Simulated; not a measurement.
**CoN, rocksalt type: two electronic states of one cell**

Aim: solve CoN, rocksalt type (a borrowed structure type, volume estimated) from each of its saved states, at one geometry and mesh, and see which is lowest and how they differ.

Program: an electronic-structure code. Level of theory: DFT, r2SCAN, with U_eff = 2.88 eV on Co d, plane waves, PAW. These are calculated values, not measurements.

### 1 The system as given

It takes space group Fm-3m (No. 225, cubic). The conventional cell has a = 4.140 Å, b = 4.140 Å, c = 4.140 Å, α = 90.00°, β = 90.00°, γ = 90.00°. Around Co (site symmetry m-3m) lie 6 N at 2.07 Å. N (site symmetry m-3m) has 6 Co at 2.07 Å as nearest neighbours.

Structure file:

```
Co N
1.0
     0.00000    2.07015    2.07015
     2.07015    0.00000    2.07015
     2.07015    2.07015    0.00000
Co N
1 1
Direct
  0.00000 0.00000 0.00000
  0.50000 0.50000 0.50000
```

The states: A, Co1 down, N2 up (collinear spin); B, Co1 up (collinear spin). Each run reads its own saved solution as saved_state.

### 2 State A: the run

input.yaml reads:

```yaml
crystal:
  lattice:
    - [0.0, 2.07015047, 2.07015047]
    - [2.07015047, 0.0, 2.07015047]
    - [2.07015047, 2.07015047, 0.0]
  atoms:
    - { symbol: Co, position: [0.0, 0.0, 0.0], spin: -0.14 }
    - { symbol: "N", position: [0.5, 0.5, 0.5] }
kpoints:
  mp_grid: { grid: [10, 10, 10], shift: [0, 0, 0] }
magnetization:
  spin_polarized: true
scf:
  occupations: { method: fermi_dirac, width: 0.0708 }
  lower_state_search: "off"
  max_iter: 200
hamiltonian:
  pseudopotentials: { kind: paw }
  xc: r2scan
  hubbard:
    projectors: all-electron-ortho-atomic
    sites: [{ species: Co, l: d, u_eff: 2.88 }]
basis:
  ecutwfc: 500
  fft_grid_basis: typed
output:
  forces: true
  stress: true
  eigenvalues: true
  bader: true
  populations: true
  elf: true
  write_potential: true
  volumetric_format: npy
  dos:
    e_range: [-12, 8]
    de: 0.05
    projected: { site_lists: { Co: [Co], "N": ["N"] } }
checkpoint:
  read: saved_state
```

Standard output (excerpt; [...] marks lines left out):

```text
Warning: RAYON_NUM_THREADS=1 ignored (pool sized by the plan → 1); use --threads N
Co: projections on atomic orbitals take those of the free atom [Ne] 3s2 3p6 3d7 4s2, of charge +0.00 (hamiltonian.pseudopotentials.projection_atoms); the dataset's partial waves leave at most 1.4e-6 of an orbital's norm unspanned inside its sphere
N: projections on atomic orbitals take those of the free atom [He] 2s2 2p3, of charge +0.00 (hamiltonian.pseudopotentials.projection_atoms); the dataset's partial waves leave at most 9.3e-9 of an orbital's norm unspanned inside its sphere
[...]
Pseudopotentials: kind: paw
Pseudopotential: Co, paw, valence charge 17, recommended cutoff 500 eV (meta_gga), Co.paw
Pseudopotential: N, paw, valence charge 5, recommended cutoff 500 eV (meta_gga), N.paw
Functional definition: r2SCAN
[...]
Crystal: 2 atoms, lattice volume = 17.743 Å³
Basis set: ecut = 500 eV, 459 PW (Γ), exchange–correlation on 96×96×96 points (64 copies of the dense FFT grid, shifted against one another)
Bands: 16, of which v1, the nominal top of the filled ones, is band 11 counted from 1 (10 counted from 0)
Symmetry: 48 space group operations
Space group: Fm-3m (ITA 225), of the structure as read, at distance tolerance 2.6e-5 Å
Magnetic group: BNS 225.116 (UNI 1618), of the structure as read, at distance tolerance 2.6e-5 Å
k-points: 47 of 1000
[...]
Starting moments: Σ|m| = 0.14 μB on 1 of 2 sites; this step starts from the density that it was given
[...]
WARN: the net moment that the starting moments add up to was not kept: the SCF closed with a net magnetisation of 1.6e-4 μB in size, at most 0.1 of the 0.14 μB that the starting moments add up to as vectors. Its absolute magnetisation is 9.6e-1 μB, where they sum to 0.14 μB in size (1 [...]
this state was not tested for a lower state beside it, because the mixer in use, unlike msr1, does not test its closes by its own steps (another_mixer; see scf.mixing.algorithm and scf.lower_state_search)
SCF converged after 25 iterations
Magnetization: -0.0002 μB (10.9999 up, 11.0001 down)
Absolute magnetization: 0.9602 μB (∫|ρ↑−ρ↓|, with the PAW one-centre terms)
Spin contamination: 0.2313 ħ² per cell (⟨S²⟩ above its minimum at these occupations)
Per-site moments (μB) at R_I (Å): [(-0.44848362833591593, 0.8539370688750002), (0.43258826864714317, 0.8539370688750002)]
Free energy (F): -5513.985671 eV
[...]
E sigma→0 (E₀):  -5513.982570 eV
Entropy (-TS):   -0.006203 eV (-3.101 meV/atom)
Fermi energy:    14.559876 eV
[...]
--- Forces (eV/Å), atoms counted from 1 ---
  atom   1  Co    -0.00000000     0.00000000    -0.00000000
  atom   2  N      0.00000000    -0.00000000    -0.00000000
[...]
--- Stress (GPa, compression-positive) ---
      -23.268628       0.000000       0.000000
        0.000000     -23.268628       0.000000
        0.000000      -0.000000     -23.268628
  P = ⅓ Tr σ = -23.2686 GPa (-232.686 kbar)
--- Band table (eV; the first three rows and the last of 94) ---
  k-point 0 ↑: bands = ["-83.0597", "-44.9379", "-44.9379", "-44.9379", "-2.9883", "11.4276", "11.4276", "11.4276", "13.7769", "13.7769", "13.7769", "15.4918", "15.4918", "21.4485", "33.4599", "34.7238"]
[...]
Occupation matrices written to <dir>
--- Löwdin populations: 2 sites ---
  site symbol       q [e]    m [muB]
     0     Co     15.9989    -0.5335
     1      N      5.9199     0.5392
  spilling = 0.003691 (of n_electrons = 22.000000)
--- Bader charges: 2 sites ---
  site symbol  charge [e]  shift [e]    m [muB]
     0     Co      1.2226     0.0011    -0.4725
     1      N     -1.2226     0.0011     0.4723
  estimated error of the sums over rays = 4.3e-4 e
```

Run time: 24 s. Hardware: 1 thread of an x86-64 CPU, shared host; peak memory 0.49 GiB.

### 3 State A: levels and charges

Counts of states in windows (eV from the Fermi level; tetrahedra), total and projected:

| from | to | total | up | down | Co d | N p |
| --- | --- | --- | --- | --- | --- | --- |
| -8.0 | -7.0 | 0.15 | 0.11 | 0.04 | 0.04 | 0.08 |
| -7.0 | -6.0 | 0.83 | 0.48 | 0.35 | 0.25 | 0.47 |
| -6.0 | -5.0 | 1.17 | 0.57 | 0.60 | 0.39 | 0.70 |
| -5.0 | -4.0 | 1.93 | 0.72 | 1.21 | 1.17 | 0.72 |
| -4.0 | -3.0 | 1.90 | 1.12 | 0.78 | 1.08 | 0.80 |
| -3.0 | -2.0 | 1.88 | 0.83 | 1.05 | 1.59 | 0.27 |
| -2.0 | -1.0 | 3.15 | 1.76 | 1.38 | 2.41 | 0.66 |
| -1.0 | 0.0 | 1.00 | 0.41 | 0.59 | 0.48 | 0.48 |
| 0.0 | 1.0 | 0.56 | 0.00 | 0.56 | 0.31 | 0.20 |
| 1.0 | 2.0 | 0.75 | 0.19 | 0.56 | 0.45 | 0.24 |
| 2.0 | 3.0 | 1.21 | 0.69 | 0.52 | 0.78 | 0.35 |
| 3.0 | 4.0 | 1.09 | 0.73 | 0.36 | 0.65 | 0.38 |
| 4.0 | 5.0 | 0.38 | 0.38 | 0.00 | 0.24 | 0.14 |

By element, from the tables in the log (a charge is positive for electrons lost): Löwdin charges also hold the electrons that the projection spills.

| element | atoms | Bader charge (e) | Bader volume (Å³) | Löwdin charge (e) | Bader moment, size (μB) |
| --- | --- | --- | --- | --- | --- |
| Co | 1 | +1.22 | 8.0 | +1.00 | 0.47 |
| N | 1 | -1.22 | 9.8 | -0.92 | 0.47 |

Eigenvalues of the corrected shells' occupation matrices:

| atom | shell | spin | eigenvalues |
| --- | --- | --- | --- |
| Co1 | d | up | 0.24 0.24 1.00 1.00 1.00 |
| Co1 | d | down | 0.53 0.53 0.98 0.98 0.98 |

The main site moments: Co1 down, N2 up.

### 4 State B: the run

input.yaml, as its differences from that of step 2:

```diff
@@ -6,6 +6,18 @@
   atoms:
-    - { symbol: Co, position: [0.0, 0.0, 0.0], spin: -0.14 }
+    - { symbol: Co, position: [0.0, 0.0, 0.0], spin: 4.0 }
     - { symbol: "N", position: [0.5, 0.5, 0.5] }
+  symmetry: { detect: false, time_reversal: true }
 kpoints:
   mp_grid: { grid: [10, 10, 10], shift: [0, 0, 0] }
+  band_path:
+    path:
+      - [0.0, 0.0, 0.0]
+      - [0.5, 0.0, 0.5]
+      - [0.625, 0.25, 0.625]
+      - [0.375, 0.375, 0.75]
+      - [0.0, 0.0, 0.0]
+      - [0.5, 0.5, 0.5]
+      - [0.5, 0.25, 0.75]
+      - [0.5, 0.0, 0.5]
+    npoints: 8
 magnetization:
```

Standard output (excerpt; [...] marks lines left out):

```text
Warning: RAYON_NUM_THREADS=1 ignored (pool sized by the plan → 1); use --threads N
Co: projections on atomic orbitals take those of the free atom [Ne] 3s2 3p6 3d7 4s2, of charge +0.00 (hamiltonian.pseudopotentials.projection_atoms); the dataset's partial waves leave at most 1.4e-6 of an orbital's norm unspanned inside its sphere
N: projections on atomic orbitals take those of the free atom [He] 2s2 2p3, of charge +0.00 (hamiltonian.pseudopotentials.projection_atoms); the dataset's partial waves leave at most 9.3e-9 of an orbital's norm unspanned inside its sphere
[...]
Pseudopotentials: kind: paw
Pseudopotential: Co, paw, valence charge 17, recommended cutoff 500 eV (meta_gga), Co.paw
Pseudopotential: N, paw, valence charge 5, recommended cutoff 500 eV (meta_gga), N.paw
Functional definition: r2SCAN
[...]
Crystal: 2 atoms, lattice volume = 17.743 Å³
[...]
--- Forces (eV/Å), atoms counted from 1 ---
  atom   1  Co     0.00000000    -0.00000000    -0.00000000
  atom   2  N     -0.00000000     0.00000000     0.00000000
[...]
--- Stress (GPa, compression-positive) ---
        4.573378       0.309799      -0.311443
        0.308604       4.568810       0.308907
       -0.311536       0.310147       4.576559
  P = ⅓ Tr σ = 4.5729 GPa (45.729 kbar)
--- Band table (eV; the first three rows and the last of 1008) ---
  k-point 0 ↑: bands = ["-85.7564", "-48.0634", "-47.2624", "-47.2612", "-2.2385", "9.1109", "10.3243", "10.3249", "10.5926", "10.5927", "14.8678", "14.9837", "14.9840", "21.6416", "33.3357", "34.2336", "34.6181"]
[...]
Occupation matrices written to <dir>
--- Löwdin populations: 2 sites ---
  site symbol       q [e]    m [muB]
     0     Co     15.8046     2.2758
     1      N      6.0905    -0.2866
  spilling = 0.004767 (of n_electrons = 22.000000)
--- Bader charges: 2 sites ---
  site symbol  charge [e]  shift [e]    m [muB]
     0     Co      1.3193     0.0017     2.2786
     1      N     -1.3193     0.0017    -0.2786
  estimated error of the sums over rays = 4.4e-4 e
```

It took 2 min on 1 thread of an x86-64 CPU, shared host; peak memory 0.85 GiB.

### 5 State B: levels and charges

States per cell by energy window, from dos.tsv and pdos.tsv (tetrahedra; eV from the Fermi level):

| from | to | total | up | down | Co d | N p |
| --- | --- | --- | --- | --- | --- | --- |
| -8.0 | -7.0 | 0.76 | 0.60 | 0.16 | 0.36 | 0.33 |
| -7.0 | -6.0 | 2.40 | 1.78 | 0.61 | 1.42 | 0.87 |
| -6.0 | -5.0 | 1.28 | 0.78 | 0.49 | 0.86 | 0.38 |
| -5.0 | -4.0 | 1.88 | 1.12 | 0.76 | 1.42 | 0.42 |
| -4.0 | -3.0 | 1.67 | 0.76 | 0.91 | 1.04 | 0.57 |
| -3.0 | -2.0 | 1.41 | 0.74 | 0.66 | 0.83 | 0.49 |
| -2.0 | -1.0 | 1.78 | 0.57 | 1.21 | 0.98 | 0.71 |
| -1.0 | 0.0 | 0.77 | 0.59 | 0.19 | 0.22 | 0.51 |
| 0.0 | 1.0 | 0.50 | 0.50 | 0.00 | 0.11 | 0.36 |
| 1.0 | 2.0 | 0.91 | 0.45 | 0.46 | 0.53 | 0.36 |
| 2.0 | 3.0 | 1.28 | 0.03 | 1.26 | 1.11 | 0.13 |
| 3.0 | 4.0 | 0.81 | 0.00 | 0.81 | 0.60 | 0.16 |
| 4.0 | 5.0 | 0.47 | 0.00 | 0.47 | 0.30 | 0.15 |

By element, from the tables in the log (a charge is positive for electrons lost): Löwdin charges also hold the electrons that the projection spills.

| element | atoms | Bader charge (e) | Bader volume (Å³) | Löwdin charge (e) | Bader moment, size (μB) |
| --- | --- | --- | --- | --- | --- |
| Co | 1 | +1.32 | 7.8 | +1.20 | 2.28 |
| N | 1 | -1.32 | 9.9 | -1.09 | 0.28 |

The Löwdin projection spills 0.5 % of the electrons and depends on the orbitals chosen; where it disagrees with Bader's partition, neither is an observable.

Occupation eigenvalues of the Hubbard shells:

| atom | shell | spin | eigenvalues |
| --- | --- | --- | --- |
| Co1 | d | up | 0.89 0.89 0.99 0.99 1.00 |
| Co1 | d | down | 0.08 0.22 0.22 0.99 0.99 |

The main site moments: Co1 up.

### 6 The states side by side

| state | free energy (meV/atom) | largest site moment (μB) | size of the net moment (μB/cell) | gap (eV) | pressure (GPa) | largest force (eV/Å) | SCF cycles |
| --- | --- | --- | --- | --- | --- | --- | --- |
| A | 155.7 | 0.45 | 0.00 | half-metal | -23.3 | 0.00 | 25 |
| B | 0.0 | 2.17 | 2.00 | half-metal | 4.6 | 0.00 | 14 |

What this shows: State B wins by 155.7 meV per atom over A. At the same volume their pressures differ by 27.8 GPa, the state with the larger moments having the higher pressure, so it wants the larger volume. Every run converged, so convergence alone does not show that a state is the lowest.
